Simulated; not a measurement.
**Structures of Sr3Pt: which is lowest?**

Plane-wave DFT with scalar-relativistic PAW potentials, cutoff 420 eV, Γ-centred meshes chosen by cell and gap, Gaussian smearing with energies taken to zero width. Every cell was relaxed (cell and atoms) in a run of its own, within the symmetry of its start. Functional: PBE.

Relaxed structures (starts from databases or built by putting these elements on another compound's sites):
A. Pm-3n, 8 atoms in the computed cell, a = 6.516 Å; sites (symmetry × multiplicity) Sr -4m.2 × 6, Pt m-3. × 2; start: built
B. I4/mmm, 4 atoms in the computed cell, a = 4.946 Å, c = 11.213 Å; sites (symmetry × multiplicity) Sr -4m2 × 4 + 4/mmm × 2, Pt 4/mmm × 2; start: built
C. Fm-3m, 4 atoms in the computed cell, a = 8.029 Å; sites (symmetry × multiplicity) Sr -43m × 8 + m-3m × 4, Pt m-3m × 4; start: built

Task: Rank them by energy. Could pressure change the order?

Result:
| structure | group | E − E(lowest) (meV/atom) | V (Å³/atom) | gap on mesh (eV) |
| --- | --- | --- | --- | --- |
| B | I4/mmm | 0.0 | 34.29 | 0.00 |
| C | Fm-3m | 23.7 | 32.34 | 0.00 |
| A | Pm-3n | 50 | 34.57 | 0.00 |

B is lowest, 24 meV/atom under C. C is denser by 1.94 Å³/atom, so pressure favours it: ΔE/ΔV, with ΔE in eV and 1 eV/Å³ = 160.2 GPa, gives about 2.0 GPa for equal enthalpy if both cells were rigid, a rough figure since the two compress differently. Other structures may lie lower than all of these, and vibrations aren't counted.

Spin-orbit coupling is left out, which matters for the bands of heavy elements.

Run times: 3 timed runs behind this (PBE cell relaxation; inputs of 4 to 8 atoms) took 33 s to 4.5 min of wall time each, on one thread of Arm Neoverse V1. Launch command: `dft run input.yaml --threads 1 --pin off --max-ram 2560MiB --backend cpu --events-out ev --progress --plain --runs-dir out`. The hosts were shared, so the times are rough. The program was a development build.
